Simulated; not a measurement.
The calculation used an electronic-structure code, DFT PBE, scalar-relativistic, plane waves, PAW. All cells share a 420 eV cutoff and Γ-centred k meshes spaced at most about 0.3 Å⁻¹ (about 0.25 or finer for metals, 2π included). No spin polarisation.

Temperature and zero-point effects are left out.

Compare these two cells of TiTe3Se, each relaxed at this level.

A.

```yaml
crystal:
  lattice:
    - [4.82121, 0.00000, 0.00000]
    - [0.00000, 4.82121, 0.00000]
    - [0.00000, 0.00000, 9.45470]
  atoms:
    - { symbol: Ti, position: [0.50000, 0.50000, 0.41963] }
    - { symbol: Te, position: [0.50000, 0.00000, 0.55624] }
    - { symbol: Te, position: [0.00000, 0.50000, 0.55624] }
    - { symbol: Te, position: [0.50000, 0.50000, 0.91893] }
    - { symbol: Se, position: [0.50000, 0.50000, 0.17759] }
```

B.

```yaml
crystal:
  lattice:
    - [5.27160, 0.00000, 0.00000]
    - [0.00000, 5.27160, 0.00000]
    - [0.00000, 0.00000, 5.27160]
  atoms:
    - { symbol: Ti, position: [0.50000, 0.50000, 0.50000] }
    - { symbol: Te, position: [0.00000, 0.50000, 0.50000] }
    - { symbol: Te, position: [0.50000, 0.00000, 0.50000] }
    - { symbol: Te, position: [0.50000, 0.50000, 0.00000] }
    - { symbol: Se, position: [0.00000, 0.00000, 0.00000] }
```

Question: Which is lower in energy, and by how much?

Answer: A is lower, by 153 meV/atom. A has space group P4mm (No. 99), 44.0 Å³/atom and no gap on its mesh; B has the antiperovskite type, space group Pm-3m (No. 221), 29.3 Å³/atom and no gap. Counting Te or Ti atoms around Se (for each partner element, those within 1.25 times its shortest distance or 1.15 times the sum of covalent radii, where it is the nearest in units of that sum or under 1.3; a plus sign parts groups by distance over the sum of covalent radii; the shortest distance is added where it exceeds 1.18 times the sum of covalent radii), A has Se 1+1 and B has Se 12 from 3.7 Å. Both come from invented guesses.

Weakly bound directions are ill-defined at this level, which has no dispersion term (P4mm), and this can change margins and order among such cells. Spin–orbit coupling, which can matter for Te, is left out. Cells relaxed within their symmetry can be saddle points.
